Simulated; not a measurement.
6 guesses for Zn3CdSe4 and where they end

Computed with DFT PBE, scalar-relativistic, plane waves, PAW. All cells share a 420 eV cutoff and Γ-centred k meshes spaced about 0.3 Å⁻¹ or finer (0.25 for metals, 2π included). No spin polarisation in the final relaxations.

Each guess was relaxed in cell and atoms at zero pressure, within the symmetry of its start. These are static total energies at zero pressure. Coordination counts Se atoms around Cd and Zn (those within 1.25 times the shortest such distance or 1.15 times the sum of covalent radii).

```tsv
guess	made from	start group	V start (Å³/atom)	end group	V end (Å³/atom)	coordination at the end	gap on mesh (eV)	E over the lowest end (meV/atom)
1	a cell proposed by chemical analogy	P-43m	23.8	P-43m	25.0	Zn 4, Cd 4	0.92	5
2	a cell proposed by chemical analogy	Pmn2_1	23.7	Pmn2_1	25.0	Zn 4, Cd 4	0.96	1
3	InGa3N4 type	P3m1	19.0	P3m1	25.0	Zn 4, Cd 4	0.78	15
4	a cell proposed by chemical analogy	I-42m	23.8	I-42m	25.0	Zn 4, Cd 4	0.93	0
5	a cell proposed by chemical analogy	P-4m2	23.8	P-4m2	25.0	Zn 4, Cd 4	0.89	2
6	a cell proposed by chemical analogy	R3m	23.8	?	?	?	?	?
```

Guess 6 as it starts:

```
Zn Cd Se
1.0
     2.03500    1.17491   13.26667
    -2.03500    1.17491   13.26667
     0.00000   -2.34982   13.26667
Zn Cd Se
3 1 4
Direct
  0.75000 0.75000 0.75000
  0.50000 0.50000 0.50000
  0.25000 0.25000 0.25000
  0.00000 0.00000 0.00000
  0.68750 0.68750 0.68750
  0.43750 0.43750 0.43750
  0.93550 0.93550 0.93550
  0.18750 0.18750 0.18750
```

Question: Fill in the missing row: what does this guess relax into, and where does it rank?

Answer: It ends in Zn and Cd ordered on zinc blende sites, space group R3m (No. 160), with a = 4.127 Å, c = 40.712 Å, 25.0 Å³/atom and a gap of 0.75 eV; its coordination is Zn 4, Cd 4. It lies 10 meV/atom over the lowest end, above guess 1 and below guess 3. Counting Se atoms around Cd and Zn, this end and the lowest (guess 4) both have Zn 4, Cd 4.

```cif
data_structure
_symmetry_space_group_name_H-M 'R3m:H'
_symmetry_Int_Tables_number 160
_cell_length_a 4.1273
_cell_length_b 4.1273
_cell_length_c 40.7120
_cell_angle_alpha 90.000
_cell_angle_beta 90.000
_cell_angle_gamma 120.000
_cell_volume 600.59
loop_
_atom_site_label
_atom_site_type_symbol
_atom_site_symmetry_multiplicity
_atom_site_Wyckoff_symbol
_atom_site_fract_x
_atom_site_fract_y
_atom_site_fract_z
_atom_site_occupancy
Zn1 Zn 3 a 0.00000 0.00000 0.24718 1
Zn2 Zn 3 a 0.33333 0.66667 0.16690 1
Zn3 Zn 3 a 0.66667 0.33333 0.08646 1
Cd1 Cd 3 a 0.00000 0.00000 0.00142 1
Se1 Se 3 a 0.00000 0.00000 0.30792 1
Se2 Se 3 a 0.33333 0.66667 0.22783 1
Se3 Se 3 a 0.00000 0.00000 0.06690 1
Se4 Se 3 a 0.66667 0.33333 0.14740 1
```

Formation energies are uncorrected and refer to the elements' standard structures at the same level.

Question: Is the lowest end bound against the elements?

Answer: Yes: its formation energy is −0.686 eV/atom. It lies below the elements, which doesn't yet make it stable against other compounds or structures.

Kohn–Sham gaps at this level usually fall short of measured ones. The reference form of Se is held partly by dispersion forces, which this level lacks. With atoms moved at random, I-42m, Pmn2_1 and P-4m2 came back. Without a clear test, and held by symmetry: P-43m, R3m and P3m1. A lower structure may well exist outside this small set. Some types were kept out of the candidates beforehand, so the set may lack a known form.

Timing: 12 of the runs behind this (PBE cell relaxation; inputs of 8 to 16 atoms) needed 9.9 s to 6.6 min of wall time each (median 61 s), on one thread of Intel Xeon 6975P-C (Granite Rapids). Launch command: `dft run input.yaml --threads 1 --pin off --max-ram 2560MiB --backend cpu --events-out ev --progress --plain --runs-dir out`. The hosts were shared, and the program was a development build.
